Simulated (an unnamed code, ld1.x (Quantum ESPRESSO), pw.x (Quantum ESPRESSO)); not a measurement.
**rhenium: does the TM potential hold in the solid?**

```json
{"Element": "Re", "Generator": "ld1.x (Quantum ESPRESSO) 7.5", "Type": "norm-conserving Troullier–Martins (Kleinman–Bylander form)", "Functional": "PBEsol", "Relativity": "scalar-relativistic", "Frozen core": "[Xe] 4f14", "Valence charge": "7", "Reference configuration": "5d5 6s2 6p0", "Partial waves": "6p (bound, empty): rc 3.80 bohr; 5d (bound): rc 2.60 bohr; 6s (bound): rc 2.00 bohr", "Local potential": "the s channel", "Core correction": "a·sin(br)/r model core inside 1.85 bohr"}
```

Crystal test: diamond Re in pw.x 7.5, no spin, 8³ k-points, Fermi–Dirac smearing 0.01 Ry, cutoffs 70/280 Ry. The reference is all-electron LAPW (unnamed code) with the same functional, mesh and smearing; V0 and B0 come from Birch–Murnaghan fits to the pressures at five volumes. Errors are pseudo minus all-electron; Δ is the rms difference of the E(V) curves that follow from these fits, minima aligned, over ±6 % about the mean V0. Mesh and smearing are coarse, so the numbers serve the comparison and aren't converged zero-temperature values; the lattice is a test structure that the element need not adopt.

```csv
V (Å³/atom),P all-electron (GPa),P pseudo (GPa)
20.779,10.97,14.23
21.326,5.17,8.29
21.873,0.08,3.05
22.420,-4.40,-1.56
22.967,-8.33,-5.63
```

All-electron: a0 = 5.594 Å (V0 = 21.88 Å³/atom), B0 = 190.5 GPa.

Pseudopotential: mean pressure error (GPa): +2.98; a0 (Å): 5.623; a0 error (%): +0.52; B0 error (%): -3.4; Δ (meV/atom): 14.1. The largest radius (3.80 bohr) exceeds half the bond length (2.29 bohr), so the spheres overlap, which is one possible source of error among others. This is a poor potential for the solid.

**Question.** At the middle volume, how do free energy and pressure move when the wave cutoff is lowered (ecutrho kept at four times it)?

**Answer.**

```
cutoff (Ry)  shift of F (meV/atom)  shift of P (GPa)
         32                  +44.9             -1.19
         42                  +18.5             -0.08
         56                   +4.4             -0.20
```

Input at the middle volume:

```
&control
  calculation='scf', prefix='x', pseudo_dir='./', outdir='./tmp', tstress=.true., disk_io='none'
/
&system
  ibrav=0, nat=2, ntyp=1, ecutwfc=70, ecutrho=280, nbnd=15,
  occupations='smearing', smearing='fd', degauss=0.01
/
&electrons
  conv_thr=1e-09, mixing_beta=0.4, electron_maxstep=70
/
ATOMIC_SPECIES
Re 1.0 Re.UPF
CELL_PARAMETERS angstrom
  0.00000000 2.79663712 2.79663712
  2.79663712 0.00000000 2.79663712
  2.79663712 2.79663712 0.00000000
ATOMIC_POSITIONS crystal
Re 0.0000 0.0000 0.0000
Re 0.2500 0.2500 0.2500
K_POINTS automatic
8 8 8 0 0 0
```

```bash
pw.x < Re.scf.in > Re.scf.out
```

Lines of the output:

```
Message from routine setup:
     using ibrav=0 with symmetry is DISCOURAGED, use correct ibrav instead
     lattice parameter (alat)  =       7.4739  a.u.
     unit-cell volume          =     295.2126 (a.u.)^3
     number of electrons       =        14.00
     number of Kohn-Sham states=           15
     kinetic-energy cutoff     =      70.0000  Ry
     charge density cutoff     =     280.0000  Ry
     scf convergence threshold =      1.0E-09
     Exchange-correlation= PBESOL
     number of k points=    29  Fermi-Dirac smearing, width (Ry)=  0.0100
     iteration #  1     ecut=    70.00 Ry     beta= 0.40
     total energy              =     -51.42917256 Ry
     estimated scf accuracy    <       0.06621444 Ry
     iteration #  2     ecut=    70.00 Ry     beta= 0.40
     total energy              =     -51.42264557 Ry
     estimated scf accuracy    <       0.01788146 Ry
     iteration #  3     ecut=    70.00 Ry     beta= 0.40
     total energy              =     -51.42387356 Ry
     estimated scf accuracy    <       0.00025929 Ry
     iteration #  4     ecut=    70.00 Ry     beta= 0.40
     total energy              =     -51.42397137 Ry
     estimated scf accuracy    <       0.00000750 Ry
     iteration #  5     ecut=    70.00 Ry     beta= 0.40
     total energy              =     -51.42397254 Ry
     estimated scf accuracy    <       0.00000177 Ry
     iteration #  6     ecut=    70.00 Ry     beta= 0.40
     total energy              =     -51.42397261 Ry
     estimated scf accuracy    <       0.00000004 Ry
     iteration #  7     ecut=    70.00 Ry     beta= 0.40
     total energy              =     -51.42397262 Ry
     estimated scf accuracy    <          7.2E-09 Ry
     iteration #  8     ecut=    70.00 Ry     beta= 0.40
     the Fermi energy is     9.9076 ev
!    total energy              =     -51.42397262 Ry
     estimated scf accuracy    <          5.5E-10 Ry
     smearing contrib. (-TS)   =      -0.00583316 Ry
     The total energy is F=E-TS. E is the sum of the following terms:
     one-electron contribution =      12.79076671 Ry
     hartree contribution      =       4.82705193 Ry
     xc contribution           =     -19.09098437 Ry
     ewald contribution        =     -49.94497372 Ry
     convergence has been achieved in   8 iterations
          total   stress  (Ry/bohr**3)                   (kbar)     P=       30.54
     Message from routine punch:
     Nothing written, as per user request (disk_io='none')
```

The run at the middle volume (29 k-points, 8 iterations) took about 16 s on one core of a shared host (Neoverse-V1, 32 threads, 247 GiB, load 24).
